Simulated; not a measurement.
## SnPb₂S₃ (Amm2) at 2 levels of theory

One geometry, relaxed with PBE; plane waves with PAW potentials, scalar-relativistic. No spin polarisation. Gaps are the least over mesh and band path; pressure is positive in compression.

```
Sn Pb S
1.0
     4.22694    0.00000    0.00000
     0.00000    6.25922    6.04856
     0.00000   -6.25922    6.04856
Sn Pb S
2 4 6
Direct
  0.00000 0.36586 0.03343
  0.00000 0.03343 0.36586
  0.50000 0.62574 0.29316
  0.50000 0.96625 0.96625
  0.50000 0.29316 0.62574
  0.00000 0.70088 0.70088
  0.50000 0.85765 0.51504
  0.50000 0.18930 0.18930
  0.50000 0.51504 0.85765
  0.00000 0.15283 0.82078
  0.00000 0.47907 0.47907
  0.00000 0.82078 0.15283
```

```tsv
level	cutoff (eV)	k mesh	gap (eV)	pressure (GPa)
PBE	420	6×4×4	0.82	0.0
```

Q: What comes out on the same cell with r2SCAN?

A:
```
 level  cutoff (eV)  k mesh  gap (eV)  pressure (GPa)
r2SCAN          500   6×4×4      1.02            -1.1
```

Spin-orbit coupling matters for the bands of heavy elements and is left out. The cell holds layers, chains or molecules and no dispersion correction was added, so their binding is poorly described.

The structure comes from a generated guess; another structure or a mixture of phases may lie lower.

Wall times with 12 atoms in the input, where recorded: PBE cell relaxation, 2.1 min; PBE single point, 3.8 min; r2SCAN single point, 5.3 min. They ran on 4 threads of Intel Xeon at 2.5 GHz (Skylake/Cascade Lake). This isn't a like-for-like benchmark. The hosts were shared with other jobs. The program was a development build.
